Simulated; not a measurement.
A crystal relaxed with r2SCAN has space group P-4m2 (No. 115) and a = 3.909 Å, c = 5.523 Å.

```json
{"atom": "Xx", "site": "1a", "x": "0.0000", "y": "0.0000", "z": "0.0000"}
{"atom": "Zn", "site": "2g", "x": "0.0000", "y": "0.5000", "z": "0.7629"}
{"atom": "Se", "site": "1c", "x": "0.5000", "y": "0.5000", "z": "0.5000"}
```

r2SCAN gives a direct gap of 2.17 eV at Γ. HSE06 gives a direct gap of 2.77 eV at Γ. Meshes: r2SCAN 6×6×6, HSE06 4×4×4. r2SCAN's ε∞ is 5.9 in all directions.

Task: Which element is Xx?
A. S
B. Te
C. O

Result: A. Xx is S: Zn2SeS, ordered on the zincblende lattice (P-4m2) with 4 atoms a cell. S has 4 Zn at 2.35 Å; Zn has 2 S at 2.35 Å and 2 Se at 2.43 Å; Se has 4 Zn at 2.43 Å.

(Calculated; spin-unpolarised; the phase may be known or hypothetical.)

Spin-orbit coupling is left out.

The meshes of the hybrids are coarse, so their gaps aren't converged to the digits shown.

Time and hardware: 7 timed runs behind this (inputs of 4 atoms) needed 12 s to 3.2 min of wall time each (median 34 s), on 2 threads of Arm Neoverse V1. The hosts were shared, and the program was a development build.
